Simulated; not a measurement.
Elements on the sites of an ideal diamond lattice, at a guessed lattice constant:

```yaml
crystal:
  lattice:
    - [2.77405, 2.77405, 5.54811]
    - [-2.77405, -2.77405, 5.54811]
    - [8.32216, -5.54811, 2.77405]
  atoms:
    - { symbol: Si, position: [0.10000, 0.50000, 0.80000] }
    - { symbol: Si, position: [0.60000, 0.00000, 0.80000] }
    - { symbol: Si, position: [0.40000, 0.00000, 0.20000] }
    - { symbol: Si, position: [0.30000, 0.50000, 0.40000] }
    - { symbol: Si, position: [0.50000, 0.50000, 0.00000] }
    - { symbol: Si, position: [0.90000, 0.50000, 0.20000] }
    - { symbol: Si, position: [0.47500, 0.37500, 0.80000] }
    - { symbol: Si, position: [0.37500, 0.87500, 0.00000] }
    - { symbol: Si, position: [0.17500, 0.87500, 0.40000] }
    - { symbol: Si, position: [0.27500, 0.37500, 0.20000] }
    - { symbol: Ge, position: [0.20000, 0.00000, 0.60000] }
    - { symbol: Ge, position: [0.00000, 0.00000, 0.00000] }
    - { symbol: Ge, position: [0.80000, 0.00000, 0.40000] }
    - { symbol: Ge, position: [0.70000, 0.50000, 0.60000] }
    - { symbol: Ge, position: [0.57500, 0.87500, 0.60000] }
    - { symbol: Ge, position: [0.97500, 0.87500, 0.80000] }
    - { symbol: Ge, position: [0.77500, 0.87500, 0.20000] }
    - { symbol: Ge, position: [0.67500, 0.37500, 0.40000] }
    - { symbol: Ge, position: [0.07500, 0.37500, 0.60000] }
    - { symbol: Ge, position: [0.87500, 0.37500, 0.00000] }
```

Cell and atoms were relaxed without symmetry on coarser meshes and computed once more. Computed with DFT PBE, scalar-relativistic, plane waves, PAW.

Cutoff 420 eV; k points 6×5×4 on the computed 20-atom cell (Γ-centred); Gaussian smearing, width 0.02 eV; no spin polarisation.

The relaxation ran on 2×2×2 (shifted) and then 3×3×2 k points with a smearing of 0.1 eV, from sites shaken by 0.02 Å.

Problem. What does the relaxation give?

Solution. A volume of 21.96 Å³/atom and a gap on the mesh of 0.59 eV. It lies 0.01 eV/atom above the elements' standard states (static lattices, no corrections for gases). The atoms leave their sites by 0.06 Å (root mean square) and 0.09 Å at most, and the cell stretches by up to 0.1 % at fixed volume.

```xyz
20
Lattice="2.8026 2.8046 5.5940 -2.8054 -2.8044 5.5954 8.3992 -5.5968 2.7951" Properties=species:S:1:pos:R:3 pbc="T T T"
Si    5.6115   -5.5695    5.6056
Si    8.4368   -2.8716    5.5895
Si    2.7606    0.0024    2.7814
Si    2.7206   -2.7640    5.5924
Si   -0.0086   -0.0319    5.5807
Si    2.8066    0.0357    8.4071
Si    7.0534   -4.2470    6.9679
Si   -1.3699   -1.3937    6.9978
Si    1.3546   -4.1192    6.9905
Si    1.3825   -1.3826    4.1834
Ge    2.7422   -5.5472    8.3641
Ge    5.6054   -8.3701    8.4069
Ge    2.8237   -2.7816   11.2009
Ge    5.6447   -2.8390    8.3640
Ge    4.2452   -4.2508    9.8122
Ge    6.9784   -4.1789   12.5436
Ge    1.3953   -1.3968    9.7425
Ge    4.1579   -1.3936    6.9952
Ge    4.1750   -4.1699    4.2394
Ge    9.7708   -4.2039    9.7956
```

An odd mesh misses points on the zone edge, so a gap read on it can be too wide.

Cost: 2 runs of about 4.7 core-minutes in all (earlier runs that led there not counted), on Intel Xeon 6975P-C (Granite Rapids) (shared hosts).